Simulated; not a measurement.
The calculation used an electronic-structure code, DFT PBE, scalar-relativistic, plane waves, PAW. All cells share a 420 eV cutoff and Γ-centred k meshes spaced about 0.3 Å⁻¹ or finer (0.25 for metals, 2π included). No spin polarisation.

Temperature and zero-point effects are left out.

Compare these two cells of Bi3SbO3, each relaxed at this level.

A.

```
CELL_PARAMETERS angstrom
3.92198 0.00000 0.00000
0.00000 3.92198 0.00000
0.00000 0.00000 9.59576
ATOMIC_POSITIONS crystal
Sb 0.00000 0.00000 0.31046
Bi 0.50000 0.50000 0.99090
Bi 0.00000 0.00000 0.72432
Bi 0.50000 0.50000 0.48078
O 0.50000 0.00000 0.85898
O 0.00000 0.50000 0.85898
O 0.00000 0.00000 0.10248
```

B.

```
CELL_PARAMETERS angstrom
5.21815 3.01270 3.27227
-5.21815 3.01270 3.27227
0.00000 -6.02541 3.27227
ATOMIC_POSITIONS crystal
Sb 0.99747 0.99747 0.99747
Sb 0.49747 0.49747 0.49747
Bi 0.15710 0.56855 0.09241
Bi 0.56855 0.09241 0.15710
Bi 0.09241 0.15710 0.56855
Bi 0.06855 0.65711 0.59241
Bi 0.65711 0.59241 0.06855
Bi 0.59241 0.06855 0.65711
O 0.92542 0.16922 0.22983
O 0.16922 0.22983 0.92542
O 0.22983 0.92542 0.16922
O 0.66922 0.42542 0.72982
O 0.42542 0.72982 0.66922
O 0.72982 0.66922 0.42542
```

Problem. Which form is favoured at zero pressure, and by what margin per atom?

Solution. They are level within the accuracy (under 1 meV/atom apart). A has space group P4mm (No. 99), 21.1 Å³/atom and no gap on its mesh; B has space group R3c (No. 161), 22.0 Å³/atom and no gap. The shortest distance is 2.00 Å (Sb–O) in A and 2.00 Å (Sb–O) in B. In A, Sb has 1 O at 2.00 Å and 4 Bi at 3.22 Å; Bi on its first site is surrounded by 4 O at 2.33 Å; around O on a site of symmetry 2mm lie 4 Bi at 2.33–2.35 Å, 4 O at 2.77 Å and 2 O at 3.05 Å; 3 more sites not described. In B, Sb has 3 O at 2.00 Å; around Bi lie 2 O at 2.37–2.44 Å; O is surrounded by 1 Sb at 2.00 Å and 2 Bi at 2.37–2.44 Å. Both come from trial cells of a structure search, whose lowest cell (Pm, 21.9 Å³/atom) lies 58 meV/atom below the lower of the two.

The k mesh leaves some 4 meV/atom of noise in the energy of each metallic cell. Weakly bound directions are ill-defined at this level, which has no dispersion term (P4mm), and this can change margins and order among such cells. These runs have no spin–orbit coupling, which can matter for Bi and Sb. The zero gap of P4mm, R3c may come from the functional, which often closes small gaps. With atoms moved at random, A (by 56 meV/atom) and B (by 47 meV/atom) fell into a lower structure. Some candidate types were left out of the draw beforehand, so a known form may be missing.

Run times: 3 of the runs behind this (PBE cell relaxation; inputs of 7 to 14 atoms) needed 22 s to 5.9 min of wall time each, on 1 to 4 threads of AMD EPYC 9R45 (Zen 5). Launch command of the longest: `dft run input.yaml --threads 1 --pin off --max-ram 2560MiB --backend cpu --events-out ev --progress --plain --runs-dir out`. The hosts were shared with other jobs. The program was a development build.
